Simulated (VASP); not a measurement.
# BeH2O2 (P2_12_12_1) in VASP: electric field gradients with r2SCAN

Aim: the electric field gradients of BeH2O2 with r2SCAN.

All numbers are computed with VASP 6.6.1; they aren't measurements. Logs are shortened: lines on timing, memory, paths and dates and some standing lists are left out, and cuts for length are marked.

## Step 1: The structure

It takes space group P2_12_12_1 (No. 19, orthorhombic). Conventional cell: a = 4.526 Å, b = 4.632 Å, c = 7.019 Å, α = 90.00°, β = 90.00°, γ = 90.00°. Be (site symmetry 1) has 4 O at 1.63 to 1.66 Å as nearest neighbours. H (site symmetry 1) is surrounded by 1 O at 0.99 Å. Around H (site symmetry 1) lie 1 O at 0.99 Å. Around O (site symmetry 1) lie 1 H at 0.99 Å. Around O (site symmetry 1) lie 1 H at 0.99 Å.

The cell comes from a database or a generator and needn't be the stable form of this composition.

## Step 2: Electric field gradients, r2SCAN

POSCAR

```
BeH2O2
1.0
    4.5260000000      0.0000000000      0.0000000000
    0.0000000000      4.6318000000      0.0000000000
    0.0000000000      0.0000000000      7.0192000000
Be H O
4 8 8
Direct
    0.0424141372      0.6924637495      0.6261447384
    0.4575858628      0.3075362505      0.1261447384
    0.5424141372      0.8075362505      0.3738552616
    0.9575858628      0.1924637495      0.8738552616
    0.2754960291      0.0899804578      0.5792948992
    0.2245039709      0.9100195422      0.0792948992
    0.7754960291      0.4100195422      0.4207051008
    0.7245039709      0.5899804578      0.9207051008
    0.3536545305      0.4105925022      0.7848558124
    0.1463454695      0.5894074978      0.2848558124
    0.8536545305      0.0894074978      0.2151441876
    0.6463454695      0.9105925022      0.7151441876
    0.1717324843      0.1139445784      0.0566350419
    0.3282675157      0.8860554216      0.5566350419
    0.6717324843      0.3860554216      0.9433649581
    0.8282675157      0.6139445784      0.4433649581
    0.1564662472      0.3938752638      0.7252923562
    0.3435337528      0.6061247362      0.2252923562
    0.6564662472      0.1061247362      0.2747076438
    0.8435337528      0.8938752638      0.7747076438
```

INCAR.step1

```
SYSTEM = BeH2O2
PREC = Accurate
ENCUT = 520
ISMEAR = -1
SIGMA = 0.02
LREAL = Auto
LASPH = .TRUE.
NELM = 100
NBANDS = 48
GGA = PE
ALGO = Normal
EDIFF = 1E-4
LWAVE = .TRUE.
LCHARG = .FALSE.
```

INCAR.step2

```
SYSTEM = BeH2O2
PREC = Accurate
ENCUT = 520
EDIFF = 1E-8
ISMEAR = -1
SIGMA = 0.02
LREAL = Auto
LASPH = .TRUE.
NELM = 100
ALGO = Normal
ISIF = 2
LWAVE = .FALSE.
LCHARG = .FALSE.
METAGGA = R2SCAN
LMIXTAU = .TRUE.
LEFG = .TRUE.
NBANDS = 48
ISTART = 1
```

KPOINTS

```
regular mesh
0
G
  5 5 3
  0 0 0
```

Potentials or basis: VASP PAW PBE potentials, release 64 (Be, H, O).

Started as:

```bash
> cat potpaw_PBE.64/Be/POTCAR potpaw_PBE.64/H/POTCAR potpaw_PBE.64/O/POTCAR > POTCAR
> cp INCAR.step1 INCAR
> mpirun -np 1 vasp_std > vasp.out
> cp INCAR.step2 INCAR
> mpirun -np 1 vasp_std > vasp.out
```

OUTCAR:

```text
SYSTEM = BeH2O2
   PREC = Accurate
   ENCUT = 520
   EDIFF = 1E-8
   ISMEAR = -1
   LREAL = Auto
   LASPH = .TRUE.
   NELM = 100
   ISIF = 2
   METAGGA = R2SCAN
   ISTART = 1

 ion  position               nearest neighbor table
   1  0.042  0.692  0.626-  17 1.63  14 1.65  16 1.65  20 1.66
   2  0.458  0.308  0.126-  18 1.63  13 1.65  15 1.65  19 1.66
   3  0.542  0.808  0.374-  19 1.63  16 1.65  14 1.65  18 1.66
   4  0.958  0.192  0.874-  20 1.63  15 1.65  13 1.65  17 1.66
   5  0.275  0.090  0.579-  14 0.99
   6  0.225  0.910  0.079-  13 0.99
   7  0.775  0.410  0.421-  16 0.99
   8  0.725  0.590  0.921-  15 0.99
   9  0.354  0.411  0.785-  17 0.99
  10  0.146  0.589  0.285-  18 0.99
  11  0.854  0.089  0.215-  19 0.99
  12  0.646  0.911  0.715-  20 0.99
  13  0.172  0.114  0.057-   6 0.99   2 1.65   4 1.65
  14  0.328  0.886  0.557-   5 0.99   1 1.65   3 1.65
  15  0.672  0.386  0.943-   8 0.99   4 1.65   2 1.65
  16  0.828  0.614  0.443-   7 0.99   3 1.65   1 1.65
  17  0.156  0.394  0.725-   9 0.99   1 1.63   4 1.66
  18  0.344  0.606  0.225-  10 0.99   2 1.63   3 1.66
  19  0.656  0.106  0.275-  11 0.99   3 1.63   2 1.66
  20  0.844  0.894  0.775-  12 0.99   4 1.63   1 1.66

  LATTYP: Found a simple orthorhombic cell.
 ALAT       =     4.5260000000
 B/A-ratio  =     1.0233760495
 C/A-ratio  =     1.5508616880

  Lattice vectors:

 A1 = (   4.5260000000,   0.0000000000,   0.0000000000)
 A2 = (   0.0000000000,   4.6318000000,   0.0000000000)
 A3 = (   0.0000000000,   0.0000000000,   7.0192000000)

Analysis of symmetry for initial positions (statically):
=====================================================================
 Subroutine PRICEL returns:
 Original cell was already a primitive cell.

 Routine SETGRP: Setting up the symmetry group for a
 simple orthorhombic supercell.

 Subroutine GETGRP returns: Found  4 space group operations
 (whereof  1 operations were pure point group operations)
 out of a pool of  8 trial point group operations.

The static configuration has the point symmetry C_1 .
 The point group associated with its full space group is D_2 .

Analysis of symmetry for dynamics (positions and initial velocities):
=====================================================================
 Subroutine PRICEL returns:
 Original cell was already a primitive cell.

 Routine SETGRP: Setting up the symmetry group for a
 simple orthorhombic supercell.

 Subroutine GETGRP returns: Found  4 space group operations
 (whereof  1 operations were pure point group operations)
 out of a pool of  8 trial point group operations.

The dynamic configuration has the point symmetry C_1 .
 The point group associated with its full space group is D_2 .

 Subroutine INISYM returns: Found  4 space group operations
 (whereof  1 operations are pure point group operations),
 and found     1 'primitive' translations

----------------------------------------------------------------------------------------

                                     Primitive cell

  volume of cell :     147.1472

  direct lattice vectors                    reciprocal lattice vectors
     4.526000000  0.000000000  0.000000000     0.220945647  0.000000000  0.000000000
     0.000000000  4.631800000  0.000000000     0.000000000  0.215898787  0.000000000
     0.000000000  0.000000000  7.019200000     0.000000000  0.000000000  0.142466378

  length of vectors
     4.526000000  4.631800000  7.019200000     0.220945647  0.215898787  0.142466378

  position of ions in fractional coordinates (direct lattice)
     0.042414137  0.692463749  0.626144738
     0.457585863  0.307536251  0.126144738
     0.542414137  0.807536251  0.373855262
     0.957585863  0.192463749  0.873855262
     0.275496029  0.089980458  0.579294899
     0.224503971  0.910019542  0.079294899
[... 12 lines left out ...]
     0.656466247  0.106124736  0.274707644
     0.843533753  0.893875264  0.774707644

  ion indices of the primitive-cell ions
   primitive index   ion index
                 1           1
                 2           2
                 3           3
                 4           4
                 5           5
[... 64 lines left out ...]
   total plane-waves  NPLWV =  69984
   dimension x,y,z NGX =    36 NGY =   36 NGZ =   54
   dimension x,y,z NGXF=    72 NGYF=   72 NGZF=  108
   ions per type =               4   8   8
   NGX,Y,Z   is equivalent  to a cutoff of  13.22, 12.92, 12.79 a.u.
   NGXF,Y,Z  is equivalent  to a cutoff of  26.45, 25.84, 25.58 a.u.
 SYSTEM =  BeH2O2
   PREC   = accura    normal or accurate (medium, high low for compatibility)
   ISTART =      1    job   : 0-new  1-cont  2-samecut
   ICHARG =      0    charge: 1-file 2-atom 10-const
   ISPIN  =      1    spin polarized calculation?
   LNONCOLLINEAR =      F non collinear calculations
   LSORBIT =      F    spin-orbit coupling
   LASPH  =      T    aspherical Exc in radial PAW
   ENCUT  =  520.0 eV  38.22 Ry    6.18 a.u.   8.42  8.61 13.05*2*pi/ulx,y,z
   NELM   =    100;   NELMIN=  2; NELMDL=  0     # of ELM steps
   EDIFF  = 0.1E-07   stopping-criterion for ELM
   LREAL  =      T    real-space projection
   EDIFFG = 0.1E-06   stopping-criterion for IOM
   NSW    =      0    number of steps for IOM
   IBRION =     -1    ionic relax: 0-MD 1-quasi-New 2-CG
   NFREE  =      0    steps in history (QN), initial steepest desc. (CG)
   ISIF   =      2    stress and relaxation
   ISYM   =      2    0-nonsym 1-usesym 2-fastsym
   POTIM  = 0.5000    time-step for ionic-motion
   TEBEG  =    0.0;   TEEND  =   0.0 temperature during run
   PSTRESS=    0.0 pullay stress
   NELECT =      64.0000    total number of electrons
   NUPDOWN=      -1.0000    fix difference up-down
   EMIN   =  10.00;   EMAX   =-10.00  energy-range for DOS
   EFERMI =   0.00;   METHOD = LEGACY
   ISMEAR =    -1;   SIGMA  =   0.02  broadening in eV -4-tet -1-fermi 0-gaus
   EFERMI_NEDOS =   21; number of points for ismear=-14 and -15
   IALGO  =     38    algorithm
   IMIX   =      4    mixing-type and parameters
     AMIX     =   0.40;   BMIX     =  1.00
     AMIX_MAG =   1.60;   BMIX_MAG =  1.00
  volume/ion in A,a.u.               =       7.36        49.65
  Fermi-wavevector in a.u.,A,eV,Ry     =   1.240369  2.343957 20.932764  1.538515
  Thomas-Fermi vector in A             =   2.374812
   LORBIT       =      0    0 simple, 1 ext, 2 COOP (PROOUT), +10 PAW based schemes
   METAGGA = R2SCAN    functional components
   LHFCALC =     F    Hartree Fock is set to
   AEXX    =    0.0000 exact exchange contribution
   IVDW    =     0    specifies the selected vdW correction
   LEPSILON=     F    determine dielectric tensor
   LRPA    =     F    only Hartree local field effects (RPA)
 non-spin polarized calculation
  energy-cutoff  :      520.00
  volume of cell :      147.15
 maximum number of plane-waves:      3983
 NGX is ok and might be reduce to    36
   NGX = 17   NGY = 17   NGZ = 27

 number of electron      63.9999993 magnetization

 Free energy of the ion-electron system (eV)
  ---------------------------------------------------
  ext. energy  EPLUGINS =         0.00000000
  ---------------------------------------------------
  free energy    TOTEN  =      -129.38474469 eV

  energy without entropy =     -129.38474469  energy(sigma->0) =     -129.38474469

 E-fermi :  -0.3570     XC(G=0):  -9.7910

 val. band max:       -0.8309595036   @ k =   0.0000   0.0000   0.0000
 cond. band min:       5.4094734866   @ k =   0.0000   0.0000   0.0000
 fundamental gap:      6.2404329902
 Fermi energy:        -0.3569968117

 k-point     1 :       0.0000    0.0000    0.0000
  band No.  band energies     occupation
      1     -20.4433      2.00000
      2     -19.7478      2.00000
      3     -19.5057      2.00000
      4     -19.1173      2.00000
      5     -19.0807      2.00000
      6     -19.0621      2.00000
[... 835 lines left out ...]
     43      12.4264      0.00000
     44      12.6229      0.00000
 [bands above 44 left out]

------------------------ aborting loop because EDIFF is reached ----------------------------------------

  FORCE on cell =-STRESS in cart. coord.  units (eV):
  Direction    XX          YY          ZZ          XY          YZ          ZX
  --------------------------------------------------------------------------------------
  -------------------------------------------------------------------------------------
  Total       -3.1333826     -2.3339758     -2.3668308      0.0000000      0.0000000      0.0000000
  in kB      -34.1170951    -25.4129436    -25.7706768      0.0000000      0.0000000      0.0000000
  external PRESSURE =     -28.4335718 kB  Pullay stress =       0.0000000 kB

 VOLUME and BASIS-vectors are now :
 -----------------------------------------------------------------------------
  energy-cutoff  :      520.00
  volume of cell :      147.15
      direct lattice vectors                 reciprocal lattice vectors
     4.526000000  0.000000000  0.000000000     0.220945647  0.000000000  0.000000000
     0.000000000  4.631800000  0.000000000     0.000000000  0.215898787  0.000000000
     0.000000000  0.000000000  7.019200000     0.000000000  0.000000000  0.142466378

 POSITION                                       TOTAL-FORCE (eV/Angst)
 -----------------------------------------------------------------------------------
      0.19197      3.20735      4.39504         0.020624     -0.033094     -0.001175
      2.07103      1.42445      0.88544        -0.020624      0.033094     -0.001175
      2.45497      3.74035      2.62416         0.020624      0.033094      0.001175
      4.33403      0.89145      6.13376        -0.020624     -0.033094      0.001175
      1.24690      0.41677      4.06619         0.087438     -0.268090     -0.056002
      1.01610      4.21503      0.55659        -0.087438      0.268090     -0.056002
[... 12 lines left out ...]
      2.97117      0.49155      1.92823         0.193102     -0.076198     -0.182136
      3.81783      4.14025      5.43783        -0.193102      0.076198     -0.182136
 -----------------------------------------------------------------------------------
    total drift:                               -0.000000      0.000000      0.000000

  FREE ENERGIE OF THE ION-ELECTRON SYSTEM (eV)
  ---------------------------------------------------
  free  energy   TOTEN  =      -129.3847446854 eV

  energy  without entropy=     -129.3847446854  energy(sigma->0) =     -129.38474469

 Electric field gradients (V/A^2)
---------------------------------------------------------------------
 ion       V_xx      V_yy      V_zz      V_xy      V_xz      V_yz
---------------------------------------------------------------------
   1      -0.100    -0.664     0.765     0.085    -0.388     0.433
   2      -0.100    -0.664     0.765     0.085     0.388    -0.433
   3      -0.100    -0.664     0.765    -0.085     0.388     0.433
   4      -0.100    -0.664     0.765    -0.085    -0.388    -0.433
   5     -13.618    29.817   -16.199   -10.639    -2.254     6.439
   6     -13.618    29.817   -16.199   -10.639     2.254    -6.439
[... 12 lines left out ...]
  19      77.346   -43.849   -33.497   -15.564   -55.226   -15.690
  20      77.346   -43.849   -33.497   -15.564    55.226    15.690
---------------------------------------------------------------------

 Electric field gradients after diagonalization (V/A^2)
 (convention: |V_zz| > |V_xx| > |V_yy|)
----------------------------------------------------------------------
 ion       V_xx      V_yy      V_zz     asymmetry (V_yy - V_xx)/ V_zz
----------------------------------------------------------------------
   1      -0.838    -0.162     0.999       0.676
   2      -0.838    -0.162     0.999       0.676
   3      -0.838    -0.162     0.999       0.676
   4      -0.838    -0.162     0.999       0.676
   5     -17.509   -15.705    33.214       0.054
   6     -17.509   -15.705    33.214       0.054
[... 12 lines left out ...]
  19     -71.602   -29.059   100.661       0.423
  20     -71.602   -29.059   100.661       0.423
----------------------------------------------------------------------

           NMR quadrupolar parameters

 Cq : quadrupolar parameter    Cq=e*Q*V_zz/h
 eta: asymmetry parameters     (V_yy - V_xx)/ V_zz
 Q  : nuclear electric quadrupole moment in mb (millibarn)
----------------------------------------------------------------------
 ion       Cq(MHz)       eta       Q (mb)
----------------------------------------------------------------------
   1       0.002       0.676       1.000
   2       0.002       0.676       1.000
   3       0.002       0.676       1.000
   4       0.002       0.676       1.000
   5       0.080       0.054       1.000
   6       0.080       0.054       1.000
[... 12 lines left out ...]
  19       0.243       0.423       1.000
  20       0.243       0.423       1.000
----------------------------------------------------------------------
```

Run time: 6.1 min. Hardware: 1 thread of Intel Xeon Platinum 8488C (Sapphire Rapids), shared host; peak memory 0.31 GiB.

Results:

| Item | Value |
| --- | --- |
| Free energy | -129.3847 eV |
| Pressure | -2.8 GPa |
| Largest force | 0.287 eV/Å |
| Band gap on the k mesh | 6.24 eV, direct |

Forces on the atoms (eV/Å):
```
Be   0.021 -0.033 -0.001
Be  -0.021  0.033 -0.001
Be   0.021  0.033  0.001
Be  -0.021 -0.033  0.001
H    0.087 -0.268 -0.056
H   -0.087  0.268 -0.056
H    0.087  0.268  0.056
H   -0.087 -0.268  0.056
H   -0.245 -0.026 -0.142
H    0.245  0.026 -0.142
H   -0.245  0.026  0.142
H    0.245 -0.026  0.142
O    0.124 -0.226 -0.001
O   -0.124  0.226 -0.001
O    0.124  0.226  0.001
O   -0.124 -0.226  0.001
O    0.193  0.076  0.182
O   -0.193 -0.076  0.182
O    0.193 -0.076 -0.182
O   -0.193  0.076 -0.182
```

Stress tensor (GPa, compression positive):
```
-3.41  0.00  0.00
 0.00 -2.54  0.00
 0.00  0.00 -2.58
```

Electric field gradients, principal values (V/Å²):
| atom | Vxx | Vyy | Vzz |
| --- | --- | --- | --- |
| 1 Be | -0.162 | -0.838 | 0.999 |
| 2 Be | -0.162 | -0.838 | 0.999 |
| 3 Be | -0.162 | -0.838 | 0.999 |
| 4 Be | -0.162 | -0.838 | 0.999 |
| 5 H | -15.705 | -17.509 | 33.214 |
| 6 H | -15.705 | -17.509 | 33.214 |
| 7 H | -15.705 | -17.509 | 33.214 |
| 8 H | -15.705 | -17.509 | 33.214 |
| 9 H | -15.560 | -17.134 | 32.694 |
| 10 H | -15.560 | -17.134 | 32.694 |
| 11 H | -15.560 | -17.134 | 32.694 |
| 12 H | -15.560 | -17.134 | 32.694 |
| 13 O | -27.956 | -73.367 | 101.322 |
| 14 O | -27.956 | -73.367 | 101.322 |
| 15 O | -27.956 | -73.367 | 101.322 |
| 16 O | -27.956 | -73.367 | 101.322 |
| 17 O | -29.059 | -71.602 | 100.661 |
| 18 O | -29.059 | -71.602 | 100.661 |
| 19 O | -29.059 | -71.602 | 100.661 |
| 20 O | -29.059 | -71.602 | 100.661 |

Caveat: the PAW data sets were made with another functional, which shifts forces and pressure a little; an odd mesh through Γ misses points on the zone boundary, where band edges often lie.
